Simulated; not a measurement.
Relaxing germanium (simple cubic)

Computed with DFT, revPBE, plane waves (420 eV) with PAW, scalar-relativistic. (PAW data from PBE, frozen cores regenerated.)

k-point mesh 11×11×11, Fermi-Dirac smearing 0.1 eV, no spin polarisation. Cell and atoms relax.

Starting structure:

```yaml
crystal:
  lattice:
    - [2.74915, 0.00000, 0.00000]
    - [0.00000, 2.74915, 0.00000]
    - [0.00000, 0.00000, 2.74915]
  atoms:
    - { symbol: Ge, position: [0.00000, 0.00000, 0.00000] }
```

Question: What cell does the relaxation end in?

Answer: Pm-3m with a = 2.730 Å; 20.35 Å³ per atom against 20.78 at the start (-2.1 %).

Question: How much energy does the relaxation gain?

Answer: 1.7 meV per atom.

The revPBE relaxation behind this took 2 s on 2 threads (processor not recorded). The program was a development build.
